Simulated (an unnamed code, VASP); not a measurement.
## One calculation of Al5HO8, two programs

Contents of POSCAR:

```
Al5HO8
1.0
    5.6153273728      0.0000000000      0.0000000000
   -2.8076636864      4.8630161554      0.0000000000
    0.0000000000      0.0000000000      8.8241000000
Al H O
10 2 16
Direct
    0.3314960684      0.1657480342      0.1420503324
    0.6685039316      0.8342519658      0.6420503324
    0.8342519658      0.1657480342      0.1420503324
    0.1657480342      0.8342519658      0.6420503324
    0.3333333333      0.6666666667      0.3484217227
    0.6666666667      0.3333333333      0.8484217227
    0.6666666667      0.3333333333      0.4605562625
    0.3333333333      0.6666666667      0.9605562625
    0.8342519658      0.6685039316      0.1420503324
    0.1657480342      0.3314960684      0.6420503324
    0.0000000000      0.0000000000      0.9105990412
    0.0000000000      0.0000000000      0.4105990412
    0.1658134033      0.8341865967      0.2449906138
    0.8341865967      0.1658134033      0.7449906138
    0.6683731935      0.8341865967      0.2449906138
    0.3316268065      0.1658134033      0.7449906138
    0.0290726310      0.5145363155      0.5064511025
    0.9709273690      0.4854636845      0.0064511025
    0.4854636845      0.5145363155      0.5064511025
    0.5145363155      0.4854636845      0.0064511025
    0.0000000000      0.0000000000      0.5225937195
    0.0000000000      0.0000000000      0.0225937195
    0.6666666667      0.3333333333      0.2534331077
    0.3333333333      0.6666666667      0.7534331077
    0.1658134033      0.3316268065      0.2449906138
    0.8341865967      0.6683731935      0.7449906138
    0.5145363155      0.0290726310      0.0064511025
    0.4854636845      0.9709273690      0.5064511025
```

INCAR.step1

```
SYSTEM = Al5HO8
ALGO = Normal ; EDIFF = 1E-4
ENCUT = 520 ; GGA = PE
ISMEAR = -1 ; LASPH = .True.
LCHARG = .False. ; LREAL = Auto
LWAVE = .True. ; NBANDS = 84
NELM = 60 ; PREC = Accurate
SIGMA = 0.02
```

INCAR.step2

```
SYSTEM = Al5HO8
ALGO = Normal ; EDIFF = 1E-8
ENCUT = 520 ; ISIF = 2
ISMEAR = -1 ; ISTART = 1
LASPH = .True. ; LCHARG = .False.
LEFG = .True. ; LMIXTAU = .True.
LREAL = Auto ; LWAVE = .False.
METAGGA = R2SCAN ; NBANDS = 84
NELM = 60 ; PREC = Accurate
SIGMA = 0.02
```

File KPOINTS:

```
k-points
0
Gamma
  4 4 3
  0 0 0
```

Input for the unnamed code:

```yaml
crystal:
  lattice:
    - [5.6153273728, 0.0, 0.0]
    - [-2.8076636864, 4.8630161554, 0.0]
    - [0.0, 0.0, 8.8241]
  atoms:
    - { symbol: Al, position: [0.3314960684, 0.1657480342, 0.1420503324] }
    - { symbol: Al, position: [0.6685039316, 0.8342519658, 0.6420503324] }
    - { symbol: Al, position: [0.8342519658, 0.1657480342, 0.1420503324] }
    - { symbol: Al, position: [0.1657480342, 0.8342519658, 0.6420503324] }
    - { symbol: Al, position: [0.3333333333, 0.6666666667, 0.3484217227] }
    - { symbol: Al, position: [0.6666666667, 0.3333333333, 0.8484217227] }
    - { symbol: Al, position: [0.6666666667, 0.3333333333, 0.4605562625] }
    - { symbol: Al, position: [0.3333333333, 0.6666666667, 0.9605562625] }
    - { symbol: Al, position: [0.8342519658, 0.6685039316, 0.1420503324] }
    - { symbol: Al, position: [0.1657480342, 0.3314960684, 0.6420503324] }
    - { symbol: H, position: [0.0, 0.0, 0.9105990412] }
    - { symbol: H, position: [0.0, 0.0, 0.4105990412] }
    - { symbol: O, position: [0.1658134033, 0.8341865967, 0.2449906138] }
    - { symbol: O, position: [0.8341865967, 0.1658134033, 0.7449906138] }
    - { symbol: O, position: [0.6683731935, 0.8341865967, 0.2449906138] }
    - { symbol: O, position: [0.3316268065, 0.1658134033, 0.7449906138] }
    - { symbol: O, position: [0.029072631, 0.5145363155, 0.5064511025] }
    - { symbol: O, position: [0.970927369, 0.4854636845, 0.0064511025] }
    - { symbol: O, position: [0.4854636845, 0.5145363155, 0.5064511025] }
    - { symbol: O, position: [0.5145363155, 0.4854636845, 0.0064511025] }
    - { symbol: O, position: [0.0, 0.0, 0.5225937195] }
    - { symbol: O, position: [0.0, 0.0, 0.0225937195] }
    - { symbol: O, position: [0.6666666667, 0.3333333333, 0.2534331077] }
    - { symbol: O, position: [0.3333333333, 0.6666666667, 0.7534331077] }
    - { symbol: O, position: [0.1658134033, 0.3316268065, 0.2449906138] }
    - { symbol: O, position: [0.8341865967, 0.6683731935, 0.7449906138] }
    - { symbol: O, position: [0.5145363155, 0.029072631, 0.0064511025] }
    - { symbol: O, position: [0.4854636845, 0.970927369, 0.5064511025] }
kpoints:
  mp_grid: { grid: [4, 4, 3] }
scf:
  occupations: { method: fermi_dirac, width: 0.02 }
hamiltonian:
  xc: r2scan
  pseudopotentials: { kind: paw }
output:
  forces: true
  stress: true
  populations: true
  efg:
    quadrupole_moments_barn: { Al: 0.1466, H: 0.00285783, O: -0.02558 }
    contact_densities: true
```

Alike in both runs: task electric field gradients; functional r2SCAN; k mesh 4 × 4 × 3; occupations fermi-dirac, width 0.02 eV; no spin polarisation.

|  | VASP | unnamed code |
| --- | --- | --- |
| version | VASP 6.6.1 | unnamed code |
| potentials or method | VASP PAW PBE potentials, release 64 (Al, H, O) | plane-wave PAW, scalar-relativistic |
| plane-wave cutoff (eV) | 520 | 500 |
| valence electrons in the cell | 128 | 128 |

|  | VASP | unnamed code | unnamed code less VASP |
| --- | --- | --- | --- |
| gap on the k mesh at the Fermi level (eV) | 5.71 | 5.70 | -0.004 |
| pressure (GPa) | -5.4 | -4.9 | +0.43 |
| largest component of the traceless stress (GPa) | 0.21 | 0.25 | +0.043 |
| rms of the force components (eV/Å) | 0.074 | 0.089 | +0.0145 |
| Vzz of the field gradient on the site that differs most (V/Å²) | 102.3 | 106.2 | +3.85 |

Atom by atom the forces differ by 0.028 eV/Å (rms over components).

Caveats: the PAW data sets were made with another functional, which shifts forces and pressure a little (VASP); an odd mesh through Γ misses points on the zone boundary, where band edges often lie. r2SCAN opens gaps a little over a GGA but as a rule still falls short of measured ones.

Time and hardware:

- unnamed code: 59 s of wall time on 1 thread of an Arm Neoverse V1, started by `dft run input.yaml --threads 1 --pin off --max-ram 2560MiB --backend cpu --events-out ev --progress --plain --runs-dir out`.

Each run was timed once on a host shared with other jobs, which can slow it. A time includes anything else that the run computed. The unnamed code was a development build.
